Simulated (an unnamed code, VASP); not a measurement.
## One calculation of SiO, two programs

File INCAR:

```
PREC = Accurate
ENCUT = 520
EDIFF = 1E-6
ISMEAR = 0
SIGMA = 0.05
LREAL = False
LASPH = True
NELM = 100
ALGO = Fast
ISIF = 2
LWAVE = False
LCHARG = False
LDIPOL = True
IDIPOL = 3
DIPOL = 0.5 0.5 0.393
GGA = PE
IVDW = 12
NBANDS = 30
```

File KPOINTS:

```
Automatic mesh
0
Gamma
  6 10 1
```

POSCAR

```
SiO
1.0
    4.4361085895      0.0000000000      0.0000000000
    0.0000000000      2.6750284113      0.0000000000
    0.0000000000      0.0000000000     21.7141017286
Si O
4 4
Direct
    0.1680210654      0.2500000000      0.3042746574
    0.6680210654      0.7500000000      0.2072385980
   -0.1653122679     -0.0833333333      0.5786148506
    0.3346877321      0.4166666667      0.4815787913
    0.3919789346      0.7500000000      0.2698897229
   -0.1080210654      0.2500000000      0.2416235326
    0.0586456012      0.4166666667      0.5442299161
   -0.4413543988     -0.0833333333      0.5159637258
```

Input for the unnamed code:

```yaml
crystal:
  lattice:
    - [4.4361085895, 0.0, 0.0]
    - [0.0, 2.6750284113, 0.0]
    - [0.0, 0.0, 21.7141017286]
  atoms:
    - { symbol: Si, position: [0.1680210654, 0.25, 0.3042746574] }
    - { symbol: Si, position: [0.6680210654, 0.75, 0.207238598] }
    - { symbol: O, position: [0.3919789346, 0.75, 0.2698897229] }
    - { symbol: O, position: [-0.1080210654, 0.25, 0.2416235326] }
    - { symbol: Si, position: [-0.1653122679, -0.0833333333, 0.5786148506] }
    - { symbol: Si, position: [0.3346877321, 0.4166666667, 0.4815787913] }
    - { symbol: O, position: [0.0586456012, 0.4166666667, 0.5442299161] }
    - { symbol: O, position: [-0.4413543988, -0.0833333333, 0.5159637258] }
basis:
  ecutwfc: 420
kpoints:
  mp_grid: { grid: [6, 10, 1] }
hamiltonian:
  xc: pbe
  dispersion: d3bj
scf:
  occupations: { method: gaussian, width: 0.05 }
output:
  forces: true
  eigenvalues: true
efield:
  axis: 3
  dipole_correction: true
  ramp_width: 0.04
```

Alike in both runs: task single point; functional PBE; dispersion D3(BJ); k mesh 6 × 10 × 1; occupations gaussian, width 0.05 eV; no spin polarisation.

```csv
,VASP,unnamed code
version,VASP 6.6.1,unnamed code
potentials or method,"VASP PAW PBE potentials, release 64 (Si, O)","scalar-relativistic, plane waves, PAW"
plane-wave cutoff (eV),520,420
valence electrons in the cell,40,40
```

```tsv
	VASP	unnamed code	unnamed code less VASP
gap on the k mesh at the Fermi level (eV)	0.89	0.87	-0.015
least direct gap on the mesh (eV)	0.89	0.87	-0.015
rms of the force components (eV/Å)	0.024	0.025	+0.0004
```

How long it took:

- unnamed code: 27 s of wall time on 1 thread of an Arm Neoverse V1, started by `dft run input.yaml --threads 1 --pin off --max-ram 3072MiB --backend cpu --events-out ev --progress --plain --runs-dir out`.

Each run was timed once on a shared host, so it is rough. A time includes anything else that the run computed. The unnamed code was a development build. These times show the scale of the cost.
